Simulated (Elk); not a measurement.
**A metal with nuclear charge 74.00 (W)**

Elk 11.2.3 (with local patches), all-electron APW+lo, PBE, scalar-relativistic bands, R·Kmax = 7.5, lmax = 8, energies extrapolated to zero smearing, Fermi–Dirac smearing of 0.054 eV, spheres of 2.43 bohr, meshes bcc 17×17×17, fcc 17×17×17, hcp 16×16×9; all structures at 15.18 Å³/atom, hcp at c/a = 1.62. For eight real non-magnetic metals such differences agreed with a second LAPW code within 2 meV/atom on the same meshes, but the meshes themselves leave up to 10 meV/atom. N(EF) comes from the interpolated density of states. The volume was set, not relaxed.

| structure | E − E(bcc, no spin) (meV/atom) | N(EF), interpolated DOS (states/eV/atom) |
| --- | --- | --- |
| bcc | 0.0 | ? |
| fcc | 525.6 | 1.10 |
| hcp | 608.7 | ? |

Task: What belongs in the row "hcp", column "N(EF), interpolated DOS (states/eV/atom)"?

Result: 1.37.

Task: Fill in "N(EF), interpolated DOS (states/eV/atom)" for the row "bcc".

Result: 0.42.

Time and hardware: 3 timed runs behind this took 32 to 71 s of wall time each, on one thread of Intel Xeon Platinum 8488C (Sapphire Rapids). Launch command: `OMP_NUM_THREADS=1 elk`. The hosts were shared, so the times are rough.
